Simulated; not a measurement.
## LaN (CrB-type structure)

The computed numbers are results of PBEsol, scalar-relativistic (no spin polarisation) in a plane-wave PAW code at 420 eV, Γ-centred 10×10×8 mesh, 0.05 eV Gaussian smearing; PAW files: the program's generated set soft_2.

```
CELL_PARAMETERS angstrom
1.77740 -5.71844 0.00000
1.77740 5.71844 0.00000
0.00000 0.00000 3.69074
ATOMIC_POSITIONS crystal
La 0.86153 0.13847 0.25000
La 0.13847 0.86153 0.75000
N 0.65950 0.34050 0.25000
N 0.34050 0.65950 0.75000
```

The start was a prototype's sites filled with these elements. The Crystallography Open Database lists the compound in space group Fm-3m (rock salt), so this is a trial structure.

The cell is relaxed to zero pressure at this level.

The cell has space group Cmcm (read at 0.01 Å). In it the stress is 0.00, 0.03, -0.01, 0.00, 0.00, 0.00 GPa and the largest force component 0.000 eV/Å. Each change below starts from this cell, without further relaxation. Stress is in GPa, positive in compression, in the order xx, yy, zz, yz, xz, xy; energies are counted from the cell above.

Task: What happens when atom 1 (La) is moved by 0.12 Å along y?

Result: The energy changes by 117.0 meV per cell, and the force on it along the shift is -2.061 eV/Å (−F/u = 17.18 eV/Å²). Stress: 3.09, 6.37, 2.67, 0.00, 0.00, 0.00. The gap on the mesh goes from 0.17 eV to 0.08 eV (close to the smearing width).
```
atom  Fx (eV/Å)      Fy     Fz
 La1      0.000  -2.061  0.000
 La2      0.000   0.814  0.000
  N3      0.000   0.644  0.000
  N4      0.000   0.603  0.000
```
In a harmonic crystal the energy would rise by −½F·u = ½ × 17.18 × 0.12² eV = 123.7 meV, close to the run's value; the rest is anharmonic or numerical.

Task: What stress follows from an engineering strain of 2 % in zz, atoms carried along?

Result: -1.51, -1.51, -4.46, 0.00, 0.00, 0.00 GPa; the energy changes by 21.3 meV per cell. The gap on the mesh goes from 0.17 eV to 0.27 eV.
```
atom  Fx (eV/Å)      Fy     Fz
 La1      0.000   0.182  0.000
 La2      0.000  -0.182  0.000
  N3      0.000   0.016  0.000
  N4      0.000  -0.016  0.000
```
The change of the stress over the strain gives a clamped-atom stiffness of about 223 GPa for this component, a secant value that lies under the elastic constant in tension and over it in compression, by several per cent for each per cent of strain.
In a harmonic crystal the energy would rise by V(½Cε² − σ₀ε), with σ₀ the stress of the unstrained cell, = 20.9 meV, which matches.

For elements this heavy, spin–orbit coupling would shift levels and gaps; it isn't included here.

Timing: 3 timed runs behind this (PBEsol single point; inputs of 4 atoms) took 7.2 to 21 s of wall time each, on 4 threads (processor not recorded). Launch command: `dft run input.yaml --threads 4 --pin off --max-ram 4096MiB --backend cpu --events-out ev --progress --plain --runs-dir out`. The program was a development build.
